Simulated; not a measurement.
# CaO (001) on Nb(100): work function and capacitance, part 2 of 5

How does CaO (001) on Nb(100) act as a gate dielectric or work-function layer?

Plane-wave DFT, PBE-D3(BJ), built-in PAW.

So far, work function, upper face (eV): step 2 (the bare metal) 3.60.

### 3. Film on the metal, relaxed, 7 atoms, units 1

System of this step: 1 unit of CaO (001) on Nb(100). The cell holds 7 atoms: 5 Nb, 1 Ca and 1 O. Its edges and angles: a = 3.401 Å, b = 3.401 Å, c = 26.857 Å, α = 90.0°, β = 90.0°, γ = 90.0°. Regions: metal, 5 atoms (5 Nb); film, 2 atoms (1 Ca and 1 O). Vacuum lies along c.

The structure is relaxed first, because levels and dipoles at a surface follow the positions of the outer atoms.

File input.yaml:

```yaml
crystal:
  lattice:
    - [3.40118362, 0.0, 0.0]
    - [0.0, 3.40118362, 0.0]
    - [0.0, 0.0, 26.8574495207]
  atoms:
    - { symbol: Nb, position: [0.0, 0.0, 0.3351025567] }
    - { symbol: Nb, position: [0.5, 0.5, 0.3950714818] }
    - { symbol: Nb, position: [0.0, 0.0, 0.455040407] }
    - { symbol: Nb, position: [0.5, 0.5, 0.5150093321] }
    - { symbol: Nb, position: [0.0, 0.0, 0.5749782573] }
    - { symbol: Ca, position: [0.5, 0.5, 0.6648974433] }
    - { symbol: O, position: [0.0, 0.0, 0.6648974433] }
kpoints:
  mp_grid: { grid: [10, 10, 1] }
hamiltonian:
  xc: pbe
  dispersion: d3bj
scf:
  occupations: { method: fermi_dirac, width: 0.1 }
  convergence: { dr2_threshold: 1.0e-09 }
efield:
  axis: 3
  dipole_correction: true
  ramp_position: 0.97
  ramp_width: 0.06
relax:
  f_tol: 0.01
  max_steps: 90
  constraints: [{ sites: [0, 1] }]
output:
  write_potential: true
  write_density: true
  volumetric_format: npy
```

Run with:

```console
$ dft run input.yaml --threads 4 --pin off --max-ram 8192MiB --backend cpu --events-out ev --progress --plain --runs-dir out
```

Numbers of over 12 decimals in the logs are rounded to 6 here.

Output:

```text
[...]
Crystal: 7 atoms, lattice volume = 310.688 Å³
Basis set: ecut = 420 eV, 6077 PW (Γ), exchange–correlation on 48×48×360 points (8 copies of the dense FFT grid, shifted against one another)
Bands: 49, of which v1, the nominal top of the filled ones, is band 41 counted from 1 (40 counted from 0)
Symmetry: 8 space group operations
[...]
k-points: 21 of 100
[...]
SCF iter   1: F=—  HF=-25148.950653 eV  |F-HF|=—  |Δ(HF+E_count)|=         —  Δρ=7.91e-3  dr2=3.33e0  ethr=1.77e-3  p=0.121 e·Å  D=7.04e-2 V/Å  ΔV_dip=-1.89 eV  dr2_dipole=7.39e-2  V_vac-E_F(+/−)=2.04/3.93 eV  ⟨swp⟩=9.4  Hψ=4908  notcnv=0
[...]
SCF iter  12: F=-25148.826132 eV  HF=-25148.826132 eV  |F-HF|=2.07e-10  |Δ(HF+E_count)|=  2.69e-10  Δρ=1.85e-7  dr2=2.65e-10  ethr=1.23e-12  p=0.123 e·Å  D=7.17e-2 V/Å  ΔV_dip=-1.93 eV  dr2_dipole=9.68e-12  V_vac-E_F(+/−)=1.69/3.62 eV  ⟨swp⟩=8.4  Hψ=6131  notcnv=0
SCF 1 converged in 12 iterations: F = -25148.826132 eV  dr2 = 2.65e-10
[...]
relax step   1: F+E_penalty+E_count = -25148.82613186 eV  Δ(F+E_penalty+E_count) = +0.000e0 eV  max|allowed force component| = 1.409e0 eV/Å  Δτ_max = 0.0000 Å  (12 SCF iters, accepted)
[...]
SCF iter   1: F=—  HF=-25149.307330 eV  |F-HF|=—  |Δ(HF+E_count)|=         —  Δρ=1.50e-2  dr2=6.80e0  ethr=3.10e-3  p=0.123 e·Å  D=7.17e-2 V/Å  ΔV_dip=-1.93 eV  dr2_dipole=9.33e-1  V_vac-E_F(+/−)=1.77/3.70 eV  ⟨swp⟩=6.3  Hψ=2963  notcnv=0
[...]
SCF iter  13: F=-25149.040977 eV  HF=-25149.040977 eV  |F-HF|=6.48e-10  |Δ(HF+E_count)|=  9.68e-10  Δρ=3.53e-7  dr2=6.60e-10  ethr=1.23e-12  p=0.109 e·Å  D=6.36e-2 V/Å  ΔV_dip=-1.71 eV  dr2_dipole=7.32e-11  V_vac-E_F(+/−)=1.93/3.64 eV  ⟨swp⟩=6.7  Hψ=6835  notcnv=0
SCF 2 converged in 13 iterations: F = -25149.040977 eV  dr2 = 6.60e-10
relax step   2: F+E_penalty+E_count = -25149.04097669 eV  Δ(F+E_penalty+E_count) = -2.148e-1 eV  max|allowed force component| = 8.410e-1 eV/Å  Δτ_max = 0.1951 Å  (13 SCF iters, accepted)
[...]
SCF iter  14: F=-25149.189510 eV  HF=-25149.189510 eV  |F-HF|=5.46e-11  |Δ(HF+E_count)|=   1.88e-9  Δρ=1.52e-7  dr2=1.65e-10  ethr=1.23e-12  p=0.108 e·Å  D=6.30e-2 V/Å  ΔV_dip=-1.69 eV  dr2_dipole=2.17e-11  V_vac-E_F(+/−)=1.94/3.63 eV  ⟨swp⟩=9.0  Hψ=6194  notcnv=0
SCF 3 converged in 14 iterations: F = -25149.189510 eV  dr2 = 1.65e-10
relax step   3: F+E_penalty+E_count = -25149.18951007 eV  Δ(F+E_penalty+E_count) = -1.485e-1 eV  max|allowed force component| = 4.688e-1 eV/Å  Δτ_max = 0.1963 Å  (14 SCF iters, accepted)
[...]
relax step   4: F+E_penalty+E_count = -25149.25356069 eV  Δ(F+E_penalty+E_count) = -6.405e-2 eV  max|allowed force component| = 1.387e-1 eV/Å  Δτ_max = 0.1918 Å  (13 SCF iters, accepted)
[...]
relax step   5: F+E_penalty+E_count = -25149.25610455 eV  Δ(F+E_penalty+E_count) = -2.544e-3 eV  max|allowed force component| = 2.961e-2 eV/Å  Δτ_max = 0.0416 Å  (11 SCF iters, accepted)
SCF iter   1: F=—  HF=-25149.256285 eV  |F-HF|=—  |Δ(HF+E_count)|=         —  Δρ=1.63e-4  dr2=3.02e-4  ethr=6.55e-6  p=0.076 e·Å  D=4.44e-2 V/Å  ΔV_dip=-1.19 eV  dr2_dipole=4.60e-5  V_vac-E_F(+/−)=2.44/3.63 eV  ⟨swp⟩=2.0  Hψ=1689  notcnv=0
[...]
SCF iter  10: F=-25149.256179 eV  HF=-25149.256179 eV  |F-HF|=4.00e-11  |Δ(HF+E_count)|=  1.46e-11  Δρ=8.79e-8  dr2=6.93e-11  ethr=1.23e-12  p=0.077 e·Å  D=4.50e-2 V/Å  ΔV_dip=-1.21 eV  dr2_dipole=6.68e-12  V_vac-E_F(+/−)=2.42/3.63 eV  ⟨swp⟩=8.8  Hψ=6061  notcnv=0
SCF 6 converged in 10 iterations: F = -25149.256179 eV  dr2 = 6.93e-11
relax step   6: F+E_penalty+E_count = -25149.25617899 eV  Δ(F+E_penalty+E_count) = -7.445e-5 eV  max|allowed force component| = 6.584e-3 eV/Å  Δτ_max = 0.0040 Å  (10 SCF iters, accepted)
NSCF: frozen V_eff on 21 k-points
[...]
SCF converged after 10 iterations
Free energy (F): -25149.256179 eV
[...]
Internal energy: -25149.039120 eV  (E = F + TS)
E sigma→0 (E₀):  -25149.147649 eV
Entropy (-TS):   -0.217059 eV (-31.008 meV/atom)
Fermi energy:    4.464987 eV
Dipole field:    D = 0.045032 V/Å  (p = 0.077319 e·Å, saw-weighted, corrected)
Work function:   Φ+ = 2.4222 eV   Φ− = 3.6317 eV
[...]
--- Forces (eV/Å), atoms counted from 1 ---
  atom   1  Nb    -0.00000000     0.00000000     1.69578116
  atom   2  Nb     0.00000000     0.00000000    -1.69740876
  atom   3  Nb     0.00000000     0.00000000     0.00034904
  atom   4  Nb     0.00000000     0.00000000    -0.00343323
  atom   5  Nb     0.00000000     0.00000000     0.00658370
  atom   6  Ca    -0.00000000     0.00000000     0.00078454
  atom   7  O     -0.00000000     0.00000000    -0.00266388
  max |Σ_I F_I| component: 7.43e-6 eV/Å
--- Band table (eV; the first three rows and the last of 21) ---
  k-point 0: bands = [... 37 lower, 4.2942, 4.6457, 4.7538, 4.7538, 4.8440, 4.8440, 4.9662, 5.2954, ... 4 higher]
  k-point 1: bands = [... 37 lower, 4.1915, 4.3114, 4.4431, 4.7005, 4.7094, 5.0017, 5.1419, 5.3111, ... 4 higher]
  k-point 2: bands = [... 37 lower, 3.7573, 4.1254, 4.2686, 4.4944, 4.8178, 4.8579, 5.2808, 5.4692, ... 4 higher]
  k-point 20: bands = [... 37 lower, 3.7080, 3.7080, 4.3623, 4.3623, 5.6657, 5.6657, 6.3927, 6.7975, ... 4 higher]
--- Relaxed structure (6 steps of the walk, 6 accepted, 0 SCFs on fresh bases) ---
  F+E_penalty+E_count = -25149.25617899 eV   max|allowed force component| = 6.584e-3 eV/Å
  atoms:
    - { symbol: Nb, position: [0.0, 0.0, 0.335103] }
    - { symbol: Nb, position: [0.5, 0.5, 0.3950714818] }
    - { symbol: Nb, position: [0, 0.0, 0.452146] }
    - { symbol: Nb, position: [0.5, 0.5, 0.514827] }
    - { symbol: Nb, position: [0, 0.0, 0.565542] }
    - { symbol: Ca, position: [0.5, 0.5, 0.649852] }
    - { symbol: O, position: [0, 0.0, 0.644491] }
```

Elapsed: 3.1 min, on 4 threads of AMD EPYC (Zen 3), shared host; peak memory 0.78 GiB; 8.4 min of CPU time.

This run has no spin polarisation although its electron count is odd.

Relaxation path:

```
step  energy less that of the first step (eV)  largest force component (eV/Å)
   1                                   0.0000                          1.4092
   2                                  -0.2148                          0.8410
   3                                  -0.3634                          0.4688
   4                                  -0.4274                          0.1387
   5                                  -0.4300                          0.0296
   6                                  -0.4300                          0.0066
```

The run keeps the 8 symmetry operations that it works with, so distortions that break them were not tested.

The atoms that moved most (Å):

```
atom     dx     dy      dz  length
  O7  0.000  0.000  -0.548   0.548
 Ca6  0.000  0.000  -0.404   0.404
 Nb5  0.000  0.000  -0.253   0.253
 Nb3  0.000  0.000  -0.078   0.078
```

Final coordinates:

```cif
data_structure
_symmetry_space_group_name_H-M 'P 1'
_symmetry_Int_Tables_number 1
_cell_length_a 3.4012
_cell_length_b 3.4012
_cell_length_c 26.8574
_cell_angle_alpha 90.000
_cell_angle_beta 90.000
_cell_angle_gamma 90.000
_cell_volume 310.69
loop_
_atom_site_label
_atom_site_type_symbol
_atom_site_fract_x
_atom_site_fract_y
_atom_site_fract_z
_atom_site_occupancy
Nb1 Nb 0.00000 0.00000 0.33510 1
Nb2 Nb 0.50000 0.50000 0.39507 1
Nb3 Nb 0.00000 0.00000 0.45215 1
Nb4 Nb 0.50000 0.50000 0.51483 1
Nb5 Nb 0.00000 0.00000 0.56554 1
Ca6 Ca 0.50000 0.50000 0.64985 1
O7 O 0.00000 0.00000 0.64449 1
```

Numbers from this step:

* energy at zero smearing: -25149.1476 eV
* work function, upper face: 2.422 eV
* work function, lower face: 3.632 eV
* dipole along the normal: 0.07732 e·Å
* step between the vacuum levels: -1.210 eV

Running mean over 1.611 and then 2.405 Å of the planar mean; the ramp of the sawtooth is left out. Table of electron's electrostatic potential energy less the Fermi level by z:

```
z (Å)  electron's electrostatic potential energy less the Fermi level (eV)
  3.5                                                                 3.63
  4.0                                                                 3.63
  4.5                                                                 3.62
  5.0                                                                 3.60
  5.5                                                                 3.55
  6.0                                                                 3.39
  6.5                                                                 2.95
  7.0                                                                 1.79
  7.5                                                               -0.349
  8.0                                                                -3.07
  8.5                                                                -5.83
  9.0                                                                -8.23
  9.5                                                                -9.84
 10.0                                                                -10.6
 10.5                                                                -10.8
 11.0                                                                -10.9
 11.5                                                                -10.8
 12.0                                                                -10.7
 12.5                                                                -10.5
 13.0                                                                -10.6
 13.5                                                                -11.0
 14.0                                                                -11.4
 14.5                                                                -11.4
 15.0                                                                -10.5
 15.5                                                                -9.21
 16.0                                                                -8.30
 16.5                                                                -7.92
 17.0                                                                -7.64
 17.5                                                                -7.03
 18.0                                                                -5.72
 18.5                                                                -3.62
 19.0                                                                -1.23
 19.5                                                                0.613
 20.0                                                                 1.55
 20.5                                                                 1.96
 21.0                                                                 2.17
 21.5                                                                 2.29
 22.0                                                                 2.36
 22.5                                                                 2.39
 23.0                                                                 2.41
 23.5                                                                 2.41
```

The relaxation took 6 steps and lowered the energy by 0.43 eV; the largest force on the free atoms ends at 0.0066 eV/Å.

The work function is now 2.42 eV, -1.18 eV from the bare metal.

### 4. Atoms held, 7 atoms, units 1, field 0.1 V/Å

A sawtooth potential applies the field, turning back in the middle of the vacuum. With the dipole correction the typed value is the field outside the slab. The induced dipole is small, so the SCF threshold is tight.

File input.yaml:

```yaml
crystal:
  lattice:
    - [3.40118362, 0.0, 0.0]
    - [0.0, 3.40118362, 0.0]
    - [0.0, 0.0, 26.8574495207]
  atoms:
    - { symbol: Nb, position: [0.0, 0.0, 0.3351025567] }
    - { symbol: Nb, position: [0.5, 0.5, 0.3950714818] }
    - { symbol: Nb, position: [0.0, 0.0, 0.4521455458] }
    - { symbol: Nb, position: [0.5, 0.5, 0.5148267619] }
    - { symbol: Nb, position: [0.0, 0.0, 0.5655420555] }
    - { symbol: Ca, position: [0.5, 0.5, 0.649852019] }
    - { symbol: O, position: [0.0, 0.0, 0.644491413] }
kpoints:
  mp_grid: { grid: [10, 10, 1] }
hamiltonian:
  xc: pbe
  dispersion: d3bj
scf:
  occupations: { method: fermi_dirac, width: 0.1 }
  convergence: { dr2_threshold: 1.0e-10 }
efield:
  axis: 3
  dipole_correction: true
  ramp_position: 0.97
  ramp_width: 0.06
  amplitude: 0.1
output:
  write_potential: true
  write_density: true
  volumetric_format: npy
```

Output:

```text
[...]
Crystal: 7 atoms, lattice volume = 310.688 Å³
Basis set: ecut = 420 eV, 6077 PW (Γ)
Bands: 49, of which v1, the nominal top of the filled ones, is band 41 counted from 1 (40 counted from 0)
Symmetry: 8 space group operations
[...]
k-points: 21 of 100
[...]
SCF iter   1: F=—  HF=-25157.222263 eV  |F-HF|=—  |Δ(HF+E_count)|=         —  Δρ=6.97e-2  dr2=8.20e1  ethr=3.10e-3  p=0.076 e·Å  D=4.41e-2 V/Å  ΔV_dip=-1.18 eV  dr2_dipole=1.40e1  V_vac-E_F(+/−)=7.36/6.09 eV  ⟨swp⟩=13.8  Hψ=5713  notcnv=0
[...]
SCF iter  23: F=-25149.268767 eV  HF=-25149.268767 eV  |F-HF|=1.82e-11  |Δ(HF+E_count)|=  4.73e-11  Δρ=5.29e-8  dr2=1.77e-11  ethr=1.00e-12  p=0.170 e·Å  D=9.93e-2 V/Å  ΔV_dip=-2.67 eV  dr2_dipole=2.06e-12  V_vac-E_F(+/−)=2.83/3.04 eV  ⟨swp⟩=11.1  Hψ=3775  notcnv=0
SCF 1 converged in 23 iterations: F = -25149.268767 eV  dr2 = 1.77e-11
[...]
SCF converged after 23 iterations
Free energy (F): -25149.268767 eV
[...]
Internal energy: -25149.051744 eV  (E = F + TS)
E sigma→0 (E₀):  -25149.160256 eV
Entropy (-TS):   -0.217023 eV (-31.003 meV/atom)
Fermi energy:    4.493363 eV
Dipole field:    D = 0.099252 V/Å  (p = 0.170413 e·Å, saw-weighted, corrected)
Work function:   not extracted (applied field tilts the vacuum); planar V_es + V_field profile in the machine report
[...]
--- Band table (eV; the first three rows and the last of 21) ---
  k-point 0: bands = [... 37 lower, 4.3225, 4.6463, 4.7826, 4.7826, 4.8724, 4.8724, 4.9945, 5.3204, ... 4 higher]
  k-point 1: bands = [... 37 lower, 4.2200, 4.3457, 4.4767, 4.7290, 4.7346, 5.0210, 5.1702, 5.3375, ... 4 higher]
  k-point 2: bands = [... 37 lower, 3.7856, 4.1492, 4.2971, 4.5235, 4.8647, 4.8864, 5.3055, 5.4869, ... 4 higher]
  k-point 20: bands = [... 37 lower, 3.7357, 3.7357, 4.3890, 4.3890, 5.6886, 5.6886, 6.4197, 6.8238, ... 4 higher]
```

It took 54 s on 4 threads; peak memory 0.81 GiB; 3.1 min of CPU time.

This step gave:

* energy at zero smearing: -25149.1603 eV
* dipole along the normal: 0.1704 e·Å

The dipole is 0.170 e·Å.

### 5. Atoms held, 7 atoms, units 1, field -0.1 V/Å

Edit input.yaml of step 4 so:

```diff
@@ -26,3 +26,3 @@
   ramp_width: 0.06
-  amplitude: 0.1
+  amplitude: -0.1
 output:
```

Output:

```text
[...]
Crystal: 7 atoms, lattice volume = 310.688 Å³
Basis set: ecut = 420 eV, 6077 PW (Γ)
Bands: 49, of which v1, the nominal top of the filled ones, is band 41 counted from 1 (40 counted from 0)
Symmetry: 8 space group operations
[...]
k-points: 21 of 100
[...]
SCF iter   1: F=—  HF=-25157.231842 eV  |F-HF|=—  |Δ(HF+E_count)|=         —  Δρ=6.97e-2  dr2=8.21e1  ethr=3.10e-3  p=-0.076 e·Å  D=-4.41e-2 V/Å  ΔV_dip=1.18 eV  dr2_dipole=1.37e1  V_vac-E_F(+/−)=6.07/7.35 eV  ⟨swp⟩=13.9  Hψ=5737  notcnv=0
[...]
SCF iter  23: F=-25149.253335 eV  HF=-25149.253335 eV  |F-HF|=8.73e-11  |Δ(HF+E_count)|=  1.71e-10  Δρ=2.97e-8  dr2=8.52e-12  ethr=1.00e-12  p=-0.016 e·Å  D=-9.54e-3 V/Å  ΔV_dip=0.26 eV  dr2_dipole=7.59e-15  V_vac-E_F(+/−)=1.96/4.17 eV  ⟨swp⟩=10.8  Hψ=3674  notcnv=0
SCF 1 converged in 23 iterations: F = -25149.253335 eV  dr2 = 8.52e-12
[...]
SCF converged after 23 iterations
Free energy (F): -25149.253335 eV
[...]
Internal energy: -25149.036318 eV  (E = F + TS)
E sigma→0 (E₀):  -25149.144827 eV
Entropy (-TS):   -0.217017 eV (-31.002 meV/atom)
Fermi energy:    4.432049 eV
Dipole field:    D = -0.009537 V/Å  (p = -0.016374 e·Å, saw-weighted, corrected)
Work function:   not extracted (applied field tilts the vacuum); planar V_es + V_field profile in the machine report
[...]
--- Band table (eV; the first three rows and the last of 21) ---
  k-point 0: bands = [... 37 lower, 4.2613, 4.6408, 4.7205, 4.7205, 4.8110, 4.8110, 4.9332, 5.2628, ... 4 higher]
  k-point 1: bands = [... 37 lower, 4.1585, 4.2693, 4.4084, 4.6675, 4.6798, 4.9785, 5.1088, 5.2801, ... 4 higher]
  k-point 2: bands = [... 37 lower, 3.7244, 4.0971, 4.2357, 4.4606, 4.7673, 4.8249, 5.2510, 5.4474, ... 4 higher]
  k-point 20: bands = [... 37 lower, 3.6756, 3.6756, 4.3309, 4.3309, 5.6376, 5.6376, 6.3613, 6.7669, ... 4 higher]
```

The job ended after 54 s (4 threads; peak memory 0.81 GiB).

This step gave:

- energy at zero smearing: -25149.1448 eV
- dipole along the normal: -0.01637 e·Å

The dipole is -0.0164 e·Å.

[end of part 2 of 5]

[Logs are printed without paths, hosts, clocks, repeated set-up lines and the standing remarks that a program may print on its own settings, such as how far it seeks lower states.]

[Hosts, paths, dates, database ids (printed as entryN), source tags and the programs' standing remarks are cut or masked in the printed files.]

[Maps of the electrostatic potential energy from the program leave out the sawtooth potential of an applied field or a dipole correction, so their vacuum need not be flat; planar profiles and work functions include it.]
